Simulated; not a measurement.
## Bands of CrN

```
Cr N
1.0
     0.00000    2.07311    2.07311
     2.07311    0.00000    2.07311
     2.07311    2.07311    0.00000
Cr N
1 1
Direct
  0.00000 0.00000 0.00000
  0.50000 0.50000 0.50000
```

Atom numbers follow the list: Cr1, N2.

The structure comes from a relaxation in the same program, started in the rocksalt type, and has space group Fm-3m. Whether it is a known phase or the ground state wasn't checked.

Other magnetic orders may lie lower; this is the state that the run reached.

These are results of DFT, r2SCAN, all-electron LAPW, scalar-relativistic, not measurements.

Settings: a Γ-centred 13×13×13 k mesh, Fermi–Dirac smearing of 0.08 eV, basis error target 1 meV/atom, spin-polarised from start moments Cr1 3 μB, ending with a cell moment of 2.90 μB.

Points in fractions of the reciprocal vectors of this cell: Γ (0, 0, 0), X (0.5, 0, 0.5), U (0.625, 0.25, 0.625), K (0.375, 0.375, 0.75), L (0.5, 0.5, 0.5), W (0.5, 0.25, 0.75). The path joins them by straight lines in the order Γ–X–U–K–Γ–L–W–X; legs that retrace an earlier one aren't tabulated. Energies are in eV from the Fermi level.

Problem. Is there a gap?

Solution. none: bands cross the Fermi level, a metal.

Problem. List the levels between -20 and 6.5 eV at the symmetry points.

Solution. 
Γ spin-up: -18.03, -2.78 (×3), -1.30 (×3), -0.39 (×2)
Γ spin-down: -17.83, -1.15 (×3), 1.25 (×2), 1.37 (×3)
X spin-up: -15.97, -6.29, -4.39, -2.99 (×2), -0.83 (×2), 0.42, 2.38
X spin-down: -15.81, -6.00, -2.77 (×2), -1.00, 2.12, 4.09, 4.11 (×2)
U spin-up: -15.66, -6.21, -6.19, -4.36, -1.90, -1.08, -0.43, 2.37, 2.74
U spin-down: -15.49, -5.63, -5.32, -3.88, 1.37, 3.76, 4.04, 4.05, 4.18
K spin-up: -15.66, -6.21, -6.19, -4.36, -1.90, -1.08, -0.43, 2.37, 2.74
K spin-down: -15.49, -5.63, -5.32, -3.88, 1.37, 3.76, 4.04, 4.05, 4.18
L spin-up: -15.42, -8.54, -5.45 (×2), -1.08 (×2), -0.05, 4.99 (×2)
L spin-down: -15.24, -7.71, -4.68 (×2), 3.40 (×2), 4.05, 6.37 (×2)
W spin-up: -15.60, -5.95 (×2), -5.30, -0.99 (×2), -0.83, 1.90, 2.67
W spin-down: -15.44, -5.18 (×2), -4.80, 2.75 (×2), 3.60, 4.11, 4.23

Run time: the run behind this (2 atoms in its input) needed 48 s of wall time on one thread (processor not recorded). The program was a development build.
